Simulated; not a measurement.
What a trial cell of SnP3 relaxes into

These are results of DFT r2SCAN, scalar-relativistic, plane waves, PAW, not measurements. Cutoff 500 eV, Γ-centred k mesh, Gaussian smearing, no spin polarisation in the final step.

SnP3 was placed on the Ni3Sn (D0_19) structure type (P6_3/mmc, No. 194), with P in place of Ni, at a guessed volume.

```yaml
crystal:
  lattice:
    - [6.21119, 0.00000, 0.00000]
    - [-3.10560, 5.37905, 0.00000]
    - [0.00000, 0.00000, 4.98544]
  atoms:
    - { symbol: Sn, position: [0.33333, 0.66667, 0.25000] }
    - { symbol: Sn, position: [0.66667, 0.33333, 0.75000] }
    - { symbol: P, position: [0.83300, 0.66600, 0.25000] }
    - { symbol: P, position: [0.16700, 0.83300, 0.75000] }
    - { symbol: P, position: [0.33400, 0.16700, 0.25000] }
    - { symbol: P, position: [0.16700, 0.33400, 0.75000] }
    - { symbol: P, position: [0.83300, 0.16700, 0.25000] }
    - { symbol: P, position: [0.66600, 0.83300, 0.75000] }
```

Cell and atoms relax at zero pressure; the relaxation can't lower the symmetry of the start. After a coarse first stage the cell is made exact in the group found at 0.06 Å.

Energies over the elements count from the elements' standard structures at the same level, with no empirical corrections.

**Question.** What does it relax into?

**Answer.** It keeps P6_3/mmc (No. 194). The result has the Ni3Sn (D0_19) structure. Conventional cell: a = 5.891 Å, c = 5.482 Å. Sn has 6 P at 2.97 Å and 6 P at 3.45 Å; P has 2 P at 2.26 Å.

Space group P6_3/mmc (No. 194). a = 5.891 Å, b = 5.891 Å, c = 5.482 Å, α = 90.00°, β = 90.00°, γ = 120.00°
| atom | site | symmetry | x | y | z |
| --- | --- | --- | --- | --- | --- |
| Sn | 2c | -6m2 | 0.3333 | 0.6667 | 0.2500 |
| P | 6h | mm2 | 0.8723 | 0.7446 | 0.2500 |

**Question.** What are its volume, energy, density and gap?

**Answer.** The volume per atom is 20.6 Å³ and the density is 4.3 g/cm³. The energy over the elements is 0.65 eV/atom and the gap on the 6×6×8 mesh is 0 eV (a metal).

The final run used a 6×6×8 mesh on its 8-atom cell and 0.10 eV smearing. The k mesh leaves about 4 meV/atom of noise in metals. No dispersion correction is applied, so the spacing between layers, chains or molecules is poorly fixed, and with it the volume and density. Symmetry constrained the relaxation, so the result can be a saddle point. The steps took about 7 core-minutes in all.